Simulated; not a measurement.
All numbers below come from DFT PBE, scalar-relativistic, plane waves, PAW, and for the lanthanide a 4f-in-core norm-conserving potential. All cells share a 630 eV cutoff and Γ-centred k meshes spaced about 0.3 Å⁻¹ or finer (0.25 for metals, 2π included). No spin polarisation.

These are static total energies at zero pressure.

Two relaxed structures of DyC₃:

1.

Space group P-1 (No. 2). a = 3.775 Å, b = 3.820 Å, c = 3.914 Å, α = 96.83°, β = 97.74°, γ = 117.14°
```csv
atom,site,symmetry,x,y,z
Dy,1g,-1,0.0000,0.5000,0.5000
C,2i,1,0.5242,0.6880,0.1150
C,1d,-1,0.5000,0.0000,0.0000
```

2.

Space group C2 (No. 5). a = 4.980 Å, b = 5.284 Å, c = 3.833 Å, α = 90.00°, β = 110.98°, γ = 90.00°
```tsv
atom	site	symmetry	x	y	z
Dy	2a	2	0.5000	0.6973	0.0000
C	2a	2	0.5000	0.1701	0.0000
C	4c	1	0.5446	0.2865	0.3511
```

Problem. Which is lower in energy, and by how much?

Solution. They are level within the accuracy (under 1 meV/atom apart). Cell 1 has space group P-1 (No. 2), 12.2 Å³/atom and no gap on its mesh; cell 2 has space group C2 (No. 5), 11.8 Å³/atom and no gap. Counting C atoms around Dy (those within 1.25 times the shortest such distance or 1.15 times the sum of covalent radii, 1.27 where that leaves under three; a plus sign parts nearer from farther groups), cell 1 has Dy 10 and cell 2 has Dy 10+2. Cell 1 and cell 2 both hold C–C chains. Even the lower one lies +0.21 eV/atom against the reference forms of the elements (uncorrected), so neither is stable at this level. In cell 1, Dy is surrounded by 8 C at 2.42–2.69 Å, 2 C at 2.86 Å and 2 C at 3.10 Å; around C on a site of symmetry 1 lie 1 C at 1.36 Å, 1 C at 1.52 Å, 3 Dy at 2.54–2.69 Å, 1 C at 2.57 Å, 1 C at 2.72 Å and 1 Dy at 2.86 Å; around C on a site of symmetry -1 lie 2 C at 1.36 Å, 2 Dy at 2.42 Å, 2 C at 2.57 Å and 2 Dy at 3.10 Å. In cell 2, around Dy lie 10 C at 2.49–2.79 Å and 2 C at 3.06 Å; C on a site of symmetry 2 has 2 C at 1.42 Å, 3 Dy at 2.49–2.50 Å, 2 C at 2.65 Å and 1 Dy at 2.79 Å; around C on a site of symmetry 1 lie 2 C at 1.37–1.42 Å, 3 Dy at 2.52–2.74 Å, 2 C at 2.57–2.65 Å and 1 Dy at 3.06 Å. Both come from trial cells of a structure search, whose lowest cell (P-1, 11.7 Å³/atom) lies 72 meV/atom below the lower of the two.

For metals, differences of a few meV/atom aren't resolved. In P-1, C2 an odd number of valence electrons (the lanthanide is held trivalent, its 4f shell in the core) allows no gap without spin; another valence of the lanthanide, a larger cell or a magnetic state could open one. With atoms moved at random, cell 2 (by 72 meV/atom) fell into a lower structure. Cell 1 had no clear such test and can be a saddle point. Some structure types and database cells were kept out of the candidates from the start, so a known form may be missing.

The lanthanide is trivalent by construction, without f bands, f moments or other valences.

Wall time of the runs, where recorded: PBE cell relaxation (3 runs, 4 to 8 atoms), 3.7 to 11 min each on 1 to 4 threads; PBE phonon run, 17 min on 3 threads. They ran on Arm Neoverse V1. Launch command of the longest: `dft run input.yaml --threads 3 --pin off --max-ram 8448MiB --backend cpu --events-out ev --progress --plain --runs-dir out`. Each time covers all that its run computed. The hosts were shared, and the program was a development build.
